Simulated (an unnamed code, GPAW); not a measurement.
CsPbF₃: GLLB-SC, run from Python

These are simulated results from GPAW 26.7.0, not measurements. The cell was built from a prototype and was relaxed with r2SCAN in plane waves (unnamed code). It may be hypothetical. All runs are without spin polarisation.

It is cubic, Pm-3m (No. 221); a = 4.834 Å in the conventional setting, 22.60 Å³ an atom. Cs is surrounded by 12 F at 3.42 Å; Pb is surrounded by 6 F at 2.42 Å; F is surrounded by 2 Pb at 2.42 Å and 4 Cs at 3.42 Å.

GLLB-SC is a model potential. Its fundamental gap is the Kohn-Sham gap plus a derivative discontinuity, which the script evaluates at the band edges among the listed k points. Its total energy isn't variational and serves nothing here.

run.py reads:

```python
import json
from ase import Atoms
from gpaw import GPAW, PW, FermiDirac

atoms = Atoms(['Cs', 'Pb', 'F', 'F', 'F'],
              cell=[[4.83429926, 0.0, 0.0], [0.0, 4.83429926, 0.0], [0.0, 0.0, 4.83429926]],
              scaled_positions=[[0.0, 0.0, 0.0], [0.5, 0.5, 0.5], [0.5, 0.5, 0.0], [0.5, 0.0, 0.5], [0.0, 0.5, 0.5]],
              pbc=True)
calc = GPAW(mode=PW(400), xc='GLLBSC', kpts={'size': (4, 4, 4), 'gamma': True},
            occupations=FermiDirac(0.02), maxiter=100, legacy_gpaw=True, txt='gpaw.txt')
atoms.calc = calc
res = {'energy': atoms.get_potential_energy(force_consistent=True)}
res['electrons'] = calc.get_number_of_electrons()
res['k'] = calc.get_ibz_k_points().tolist()
res['levels'] = [calc.get_eigenvalues(kpt=i).tolist() for i in range(len(res['k']))]
points = [[0.0, 0.0, 0.0], [0.0, 0.5, 0.0], [0.5, 0.5, 0.0], [0.5, 0.5, 0.5]]
bands = calc.fixed_density(kpts=points, symmetry='off', nbands=round(res['electrons']) // 2 + 6, convergence={'bands': -2}, txt='bands.txt')
res['points'] = [bands.get_eigenvalues(kpt=i).tolist() for i in range(len(points))]
homo, lumo = bands.get_homo_lumo()
potential = calc.hamiltonian.xc.response.calculate_discontinuity_potential(homo, lumo)
res['discontinuity'] = bands.hamiltonian.xc.response.calculate_discontinuity(potential)
json.dump(res, open('results.json', 'w'))
print('free energy (eV):', round(res['energy'], 5))
```

Command: `python run.py`.

The log gpaw.txt, trimmed of paths, versions and times, then the last line on the terminal. An iter line gives the energy in eV and the logarithms of the changes of orbitals (plane waves alone) and density (c: converged):

```
___ ___ ___ _ _ _
 |   |   |_  | | | |

 | | | | | . | | | |

 |__ |  _|___|_____|  26.7.0
 |___|_|

Input parameters:
  kpts: {gamma: True,
         size: (4, 4, 4)}
  maxiter: 100
  mode: {ecut: 400.0,
         name: pw}
  occupations: {fixmagmom: False,
                name: fermi-dirac,
                width: 0.02}
  xc: GLLBSC

System changes: positions, numbers, cell, pbc, initial_charges, initial_magmoms

Initialize ...

species:
  Cs:
    name:    Caesium
    Z:       55.0
    valence: 9
    core:    46
    charge:  0.0  # [|e|]
    compensation charges:
      type: gauss
      rc: 0.33  # [Å]
      lmax: 2
    cutoffs:
      filter: 2.06  # [Å]
      core: 2.51  # [Å]
    projectors
    | kind |    occ | energy [eV] | rcut [Å] |

    |------|--------|-------------|----------|

    |   5s |  2.000 |     -26.300 |    1.164 |

    |   6s |  1.000 |      -2.756 |    1.164 |

    |   5p |  6.000 |     -13.212 |    1.058 |

    |    p |        |      13.999 |    1.058 |

    |    d |        |       0.000 |    1.058 |

    Using partial waves for Cs as LCAO basis

  Pb:
    name:    Lead
    Z:       82.0
    valence: 14
    core:    68
    charge:  0.0  # [|e|]
    compensation charges:
      type: gauss
      rc: 0.38  # [Å]
      lmax: 2
    cutoffs:
      filter: 2.36  # [Å]
      core: 2.43  # [Å]
    projectors
    | kind |    occ | energy [eV] | rcut [Å] |

    |------|--------|-------------|----------|

    |   6s |  2.000 |     -13.011 |    1.259 |

    |   6p |  2.000 |      -4.841 |    1.275 |

    |   5d | 10.000 |     -22.546 |    1.217 |

    |    s |        |      14.200 |    1.259 |

    |    p |        |      22.370 |    1.275 |

    |    d |        |       4.665 |    1.217 |

    Using partial waves for Pb as LCAO basis

  F:
    name:    Fluorine
    Z:       9.0
    valence: 7
    core:    2
    charge:  0.0  # [|e|]
    compensation charges:
      type: gauss
      rc: 0.20  # [Å]
      lmax: 2
    cutoffs:
      filter: 1.14  # [Å]
      core: 0.74  # [Å]
    projectors
    | kind |    occ | energy [eV] | rcut [Å] |

    |------|--------|-------------|----------|

    |   2s |  2.000 |     -36.122 |    0.635 |

    |   2p |  5.000 |     -16.598 |    0.635 |

    |    s |        |      -8.911 |    0.635 |

    |    p |        |      10.613 |    0.635 |

    |    d |        |       0.000 |    0.635 |

    Using partial waves for F as LCAO basis

Reference energy: -786958.783278  # eV

Spin-paired calculation

Convergence criteria:
 Maximum [total energy] change in last 3 cyles: 0.0005 eV / valence electron
 Maximum integral of absolute [dens]ity change: 0.0001 electrons / valence electron
 Maximum integral of absolute [eigenst]ate change: 4e-08 eV^2 / valence electron
 Maximum number of scf [iter]ations: 100
 (Square brackets indicate name in SCF output, whereas a 'c' in
 the SCF output indicates the quantity has converged.)

Symmetries present (total): 48

  ( 1  0  0)  ( 1  0  0)  ( 1  0  0)  ( 1  0  0)  ( 1  0  0)  ( 1  0  0)
  ( 0  1  0)  ( 0  1  0)  ( 0  0  1)  ( 0  0  1)  ( 0  0 -1)  ( 0  0 -1)
  ( 0  0  1)  ( 0  0 -1)  ( 0  1  0)  ( 0 -1  0)  ( 0  1  0)  ( 0 -1  0)

  ( 1  0  0)  ( 1  0  0)  ( 0  1  0)  ( 0  1  0)  ( 0  1  0)  ( 0  1  0)
[... 21 lines left out ...]
  ( 1  0  0)  (-1  0  0)  ( 0  0  1)  ( 0  0 -1)  ( 0  0  1)  ( 0  0 -1)

  (-1  0  0)  (-1  0  0)  (-1  0  0)  (-1  0  0)  (-1  0  0)  (-1  0  0)
  ( 0  0  1)  ( 0  0  1)  ( 0  0 -1)  ( 0  0 -1)  ( 0 -1  0)  ( 0 -1  0)
  ( 0  1  0)  ( 0 -1  0)  ( 0  1  0)  ( 0 -1  0)  ( 0  0  1)  ( 0  0 -1)

64 k-points: 4 x 4 x 4 Monkhorst-Pack grid + [1/8,1/8,1/8]
10 k-points in the irreducible part of the Brillouin zone
       k-points in crystal coordinates                weights
   0:     0.00000000    0.00000000    0.00000000          1/64
   1:     0.25000000    0.00000000    0.00000000          6/64
   2:     0.25000000    0.25000000    0.00000000         12/64
   3:     0.25000000    0.25000000    0.25000000          8/64
   4:     0.50000000    0.00000000    0.00000000          3/64
   5:     0.50000000    0.25000000    0.00000000         12/64
   6:     0.50000000    0.25000000    0.25000000         12/64
   7:     0.50000000    0.50000000    0.00000000          3/64
   8:     0.50000000    0.50000000    0.25000000          6/64
   9:     0.50000000    0.50000000    0.50000000          1/64

Wave functions: Plane wave expansion
  Cutoff energy: 400.000 eV
  Number of coefficients (min, max): 2008, 2103
  Pulay-stress correction: 0.000000 eV/Ang^3 (de/decut=0.000000)
  Using FFTW library
  ScaLapack parameters: grid=1x1, blocksize=None
  Wavefunction extrapolation:
    Improved wavefunction reuse through dual PAW basis

Occupation numbers: Fermi-Dirac:
  width: 0.0200  # eV

Eigensolver
   Davidson(niter=2)

Densities:
  Coarse grid: 24*24*24 grid
  Fine grid: 48*48*48 grid
  Total Charge: 0.000000

Density mixing:
  Method: separate
  Backend: msr1
  Linear mixing parameter: 0.05
  old densities: 10
  Width of damping distribution: 1.1
  Damping of long wavelength oscillations: 20

Hamiltonian:
  XC and Coulomb potentials evaluated on a 48*48*48 grid
  Using the GLLBSC Exchange-Correlation functional
  External potential:
    NoExternalPotential

XC parameters: GLLBSC functional being used consists of
  -----------------------------------------------------------------------
  | Weight | Module     | Description                                   |

  -----------------------------------------------------------------------
  |  1.000 | SCREENING  | GGA_X_PBE_SOL with 2 nearest neighbor stencil |

  |  1.000 | RESPONSE   | eps=0.0500 eV                                 |

  |  1.000 | XC         | GGA_C_PBE_SOL with 2 nearest neighbor stencil |

  -----------------------------------------------------------------------

Total number of cores used: 1

Number of atoms: 5
Number of atomic orbitals: 26
Number of bands in calculation: 26
Number of valence electrons: 44
Bands to converge: occupied

... initialized

Initializing position-dependent things.

Density initialized from atomic densities
Creating initial wave functions:
  26 bands from LCAO basis set

    .-----------.
   /|           |

  / |           |

 *  |           |

 |  |           |

 |F |   Pb      |

 |  .--F--------.
 | /           /
 |/     F     /
 Cs----------*
Positions:
   0 Cs     0.000000    0.000000    0.000000    ( 0.0000,  0.0000,  0.0000)
   1 Pb     2.417150    2.417150    2.417150    ( 0.0000,  0.0000,  0.0000)
   2 F      2.417150    2.417150    0.000000    ( 0.0000,  0.0000,  0.0000)
   3 F      2.417150    0.000000    2.417150    ( 0.0000,  0.0000,  0.0000)
   4 F      0.000000    2.417150    2.417150    ( 0.0000,  0.0000,  0.0000)

Unit cell:
           periodic     x           y           z      points  spacing
  1. axis:    yes    4.834299    0.000000    0.000000    24     0.2014
  2. axis:    yes    0.000000    4.834299    0.000000    24     0.2014
  3. axis:    yes    0.000000    0.000000    4.834299    24     0.2014

  Lengths:   4.834299   4.834299   4.834299
  Angles:   90.000000  90.000000  90.000000

Effective grid spacing dv^(1/3) = 0.2014

iter:   1   -29.136565
iter:   2   -22.954580   -0.62  -1.14
iter:   3   -21.602342   -0.98  -1.22
iter:   4   -19.118728   -1.09  -1.38
iter:   5   -19.965312   -1.87  -1.59
iter:   6   -19.436119   -2.62  -1.77
iter:   7   -18.939307   -2.33  -2.05
iter:   8   -18.990107   -3.48  -2.22
iter:   9   -19.004652   -4.37  -2.83
iter:  10   -19.006323c  -4.64  -3.05
iter:  11   -19.008042c  -5.66  -3.25
iter:  12   -19.004216c  -5.02  -3.45
iter:  13   -19.004996c  -6.55  -3.97
iter:  14   -19.004688c  -7.56c -4.57c

Converged after 14 iterations.

Energy contributions relative to reference atoms: (reference = -786958.783278)

Kinetic:        +42.368126
Potential:      -33.901813
External:        +0.000000
XC:             -28.032048
Entropy (-ST):   -0.000000
Local:           +0.561048
SIC:             +0.000000
--------------------------
Free energy:    -19.004688
Extrapolated:   -19.004688

GLLBSC response reference energy: 2.44269 eV (from HOMO)

Showing only first 2 kpts
 Kpt  Band  Eigenvalues  Occupancy
  0    20     -1.39255    2.00000
  0    21     -1.39255    2.00000
  0    22      8.67921    0.00000
  0    23      9.53007    0.00000

  1    20     -1.40804    2.00000
  1    21     -0.64488    2.00000
  1    22      7.62831    0.00000
  1    23      9.04175    0.00000

Fermi level: 3.17784

Gap: 3.893 eV
Transition (v -> c):
  (s=0, k=9, n=21, [0.50, 0.50, 0.50]) -> (s=0, k=9, n=22, [0.50, 0.50, 0.50])
No difference between direct/indirect transitions

free energy (eV): -19.00469
```

The gap in the log is over the mesh alone; results.json adds the listed points. GLLB-SC gives a gap of 5.18 eV (3.893 eV Kohn-Sham over the listed points plus 1.291 eV discontinuity). On the same cell, plane-wave PBE (unnamed code, 6×6×6 k points and the special points) gives a gap of 2.79 eV and r2SCAN a gap of 3.19 eV; on shared hosts these took about 4.7 and 11 core-seconds on the 5-atom cell. Spin-orbit coupling, left out in all these runs, can cut or reorder the gap by tenths of an eV, up to about 1 eV with Pb or Bi.

No spin-orbit coupling is included; it can move band edges with weight on the heavy atoms by tenths of an eV.
